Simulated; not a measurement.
BeZn2Te3 under compression: one row to predict

The cell was found from a proposed guess, not taken from experiment.

Computed with an electronic-structure code, DFT PBE, scalar-relativistic, plane waves, PAW. Plane waves to 420 eV, a 4×4×4 mesh through Γ for the 12-atom cell and 0.02 eV Gaussian smearing; no spin polarisation.

```cif
data_structure
_symmetry_space_group_name_H-M 'Cmc2_1'
_symmetry_Int_Tables_number 36
_cell_length_a 12.6941
_cell_length_b 7.3341
_cell_length_c 6.9633
_cell_angle_alpha 90.000
_cell_angle_beta 90.000
_cell_angle_gamma 90.000
_cell_volume 648.28
loop_
_atom_site_label
_atom_site_type_symbol
_atom_site_symmetry_multiplicity
_atom_site_Wyckoff_symbol
_atom_site_fract_x
_atom_site_fract_y
_atom_site_fract_z
_atom_site_occupancy
Be1 Be 4 a 0.50000 0.65967 0.00156 1
Zn1 Zn 8 b 0.33675 0.16920 0.99876 1
Te1 Te 4 a 0.50000 0.35301 0.14458 1
Te2 Te 8 b 0.34315 0.82252 0.11567 1
```

The cell was set to several volumes, with shape and atoms relaxed at each where symmetry leaves them free. Pressure is positive in compression, and energies count from the lowest row.

```
row  V (Å³/atom)  P (GPa)  ΔE (meV/atom)  gap on mesh (eV)
  1       23.770     7.98           72.0              1.81
  2       24.581     5.47           38.1              1.87
  3       25.391        ?              ?                 ?
  4       26.201     1.54            3.8              1.79
  5       27.012     0.00            0.0              1.75
  6       27.822    -1.30            3.4              1.67
  7       28.633    -2.41           12.9              1.53
  8       29.713    -3.63           33.4              1.35
```

Question: Find B = −V·ΔP/ΔV from rows 4 and 6 and from rows 1 and 2, and from the two its slope B′ and its value B0 at zero pressure.

Answer: Rows 4 and 6 give −(26.201 + 27.822)/2 × (-1.30 − (1.54))/(27.822 − 26.201) = 47.3 GPa at a mean pressure of 0.12 GPa. Rows 1 and 2 give −(23.770 + 24.581)/2 × (5.47 − (7.98))/(24.581 − 23.770) = 74.8 GPa at a mean pressure of 6.72 GPa. So B′ = (74.8 − 47.3)/(6.72 − (0.12)) = 4.17 and B0 = 47.3 − 4.17 × (0.12) = 46.8 GPa. A third-order Birch–Murnaghan fit to all the energies gives B0 = 47.1 GPa and B′ = 4.4.

Question: Estimate the pressure and energy of row 3.

Answer: From row 5, V0 = 27.012 × (1 + (0.00)/46.8) = 27.012 Å³/atom. Murnaghan's form P = (B0/B′)·[(V0/V)^B′ − 1] gives (46.8/4.17) × [(27.012/25.391)^4.17 − 1] = 3.30 GPa; the computed pressure is 3.34 GPa, so the estimate is off by -0.04 GPa. The work of compression from row 4, with the mean of the two pressures, gives ΔE = 3.8 + (3.30 + 1.54)/2 × (26.201 − 25.391)/160.2 × 1000 = 16.0 meV/atom (1 eV/Å³ = 160.2 GPa); the computed value is 16.0 meV/atom.

Question: Fit the gap against pressure through the other rows and estimate it at the computed pressure of row 3.

Answer: Over the 7 rows the mean pressure is 1.0929 GPa and the mean gap is 1.681 eV. The sums of products of deviations are S_xx = 108.3 and S_xy = 3.808, so the slope is 3.808/108.3 = 0.03516 (r = 0.82, rms misfit 0.10 eV). At 3.34 GPa the line gives 1.681 + (0.03516) × (3.34 − 1.0929) = 1.76 eV. The computed value is 1.83 eV, so the line is off by -0.07 eV, less than the largest miss among the fitted rows (0.16 eV). The rows follow a line poorly: the gap bends, or the lowest transition changes along the series.

These runs have no spin–orbit coupling, which can matter for Te. Kohn–Sham gaps at this level usually fall short of measured ones. The missing spin–orbit coupling can work the other way here. All volumes keep the k mesh of the relaxed cell. A later test with randomly moved atoms came back to the same energy, though modes that don't fit the test's cell weren't probed.

Wall times with 12 atoms in the input, where recorded: PBE cell relaxation (2 runs), 3.4 to 5.6 min each; PBE fixed-volume relaxation (7 runs), 5.8 to 7 min each. They ran on one thread of Intel Xeon at 2.5 GHz (Skylake/Cascade Lake). Launch command: `dft run input.yaml --threads 1 --pin off --max-ram 2560MiB --backend cpu --events-out ev --progress --plain --runs-dir out`. The times give a sense of scale, and aren't a controlled comparison. The hosts were shared, and the program was a development build.
